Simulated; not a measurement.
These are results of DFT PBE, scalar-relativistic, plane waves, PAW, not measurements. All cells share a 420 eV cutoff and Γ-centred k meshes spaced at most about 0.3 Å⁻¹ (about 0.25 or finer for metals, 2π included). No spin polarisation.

Each guess is relaxed in cell and atoms at zero pressure, on a coarse mesh first where it starts far from rest and then on a converged one. The steps can't lower the symmetry of the start, but it can rise. Energies are static (0 K, no zero-point motion).

Two unrelaxed guesses for CdTeSe3:

A.

```cif
data_structure
_symmetry_space_group_name_H-M 'P4/mmm'
_symmetry_Int_Tables_number 123
_cell_length_a 5.3502
_cell_length_b 5.3502
_cell_length_c 5.1474
_cell_angle_alpha 90.000
_cell_angle_beta 90.000
_cell_angle_gamma 90.000
_cell_volume 147.34
loop_
_atom_site_label
_atom_site_type_symbol
_atom_site_symmetry_multiplicity
_atom_site_Wyckoff_symbol
_atom_site_fract_x
_atom_site_fract_y
_atom_site_fract_z
_atom_site_occupancy
Cd1 Cd 1 b 0.00000 0.00000 0.50000 1
Te1 Te 1 a 0.00000 0.00000 0.00000 1
Se1 Se 2 f 0.00000 0.50000 0.00000 1
Se2 Se 1 d 0.50000 0.50000 0.50000 1
```

B.

```cif
data_structure
_symmetry_space_group_name_H-M 'Pm-3m'
_symmetry_Int_Tables_number 221
_cell_length_a 5.1402
_cell_length_b 5.1402
_cell_length_c 5.1402
_cell_angle_alpha 90.000
_cell_angle_beta 90.000
_cell_angle_gamma 90.000
_cell_volume 135.81
loop_
_atom_site_label
_atom_site_type_symbol
_atom_site_symmetry_multiplicity
_atom_site_Wyckoff_symbol
_atom_site_fract_x
_atom_site_fract_y
_atom_site_fract_z
_atom_site_occupancy
Cd1 Cd 1 b 0.50000 0.50000 0.50000 1
Te1 Te 1 a 0.00000 0.00000 0.00000 1
Se1 Se 3 c 0.50000 0.50000 0.00000 1
```

Task: Which guess leads to the lower structure, and by how much?

Result: B ends lower, by 71 meV/atom. A: P4/mmm at 29.5 Å³/atom → P4/mmm at 31.9 Å³/atom; B: Pm-3m at 27.2 Å³/atom → Pm-3m (cubic perovskite type) at 27.8 Å³/atom. The shortest distance is 2.67 Å (Te–Se) in the end of A and 2.59 Å (Cd–Se) in the end of B. End of A. Conventional cell: a = 5.333 Å, c = 5.613 Å. Cd is surrounded by 2 Te at 2.81 Å and 12 Se at 3.77–3.87 Å; around Te lie 4 Se at 2.67 Å and 2 Cd at 2.81 Å; Se on a site of symmetry mmm has 2 Te at 2.67 Å, 8 Se at 3.77–3.87 Å and 4 Cd at 3.87 Å; 1 more site not described. End of B. Conventional cell: a = 5.179 Å. Around Cd lie 6 Se at 2.59 Å; Te is surrounded by 12 Se at 3.66 Å (long contacts); around Se lie 2 Cd at 2.59 Å, 4 Te at 3.66 Å and 8 Se at 3.66 Å.

Ends held by symmetry can be saddle points. Neither end is the lowest form computed: that has space group P4mm (No. 99) and lies 0.54 eV/atom below the better end. Even the lowest of the cells shown lies +0.56 eV/atom against the elements. Spin–orbit coupling, which can matter for Te, is left out. Some types were kept out of the candidates beforehand, so the set may lack a known form.
